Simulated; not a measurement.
Stackings of close-packed layers of CsCl (capitals for Cs, lower case for the other element), each relaxed to a stress under 0.05 GPa; energies count from the stacking AcBaCb (Fm-3m). The usual form of this compound is the CsCl type, which is no such stacking.

Computed with an electronic-structure code, DFT PBE, scalar-relativistic, plane waves, PAW.

Cutoff 420 eV, Gaussian smearing of 0.02 eV, energies at zero smearing, symmetry of each start kept, no spin polarisation.

```tsv
start	atoms	k mesh	excess energy (meV/atom)	spacing of like layers (Å)	a (Å)	gap on the mesh (eV)
AbAc	4	6×6×3	26.8	4.295	4.875	4.78
AcBc	4	6×6×3	20.2	4.266	4.870	4.52
AcBcAbCb	8	6×6×2	11.0	4.186	4.929	4.67
AcBaCbAbCaBc	12	6×6×1	7.6	4.155	4.954	4.71
AcBaCbAbCb	10	6×6×2	9.0	4.166	4.946	4.66
AcBcAcBaCaBaCb	14	6×6×1	12.4	4.206	4.923	4.62
```

Spin-orbit coupling is left out, which matters for the bands of heavy elements. An odd mesh misses points on the zone edge, so a gap read on it can be too wide.

The reference crystal is the rock-salt form of CsCl, which isn't its usual structure.

Cost: 6 runs of about 5 core-minutes in all, on Arm Neoverse V2 (shared hosts).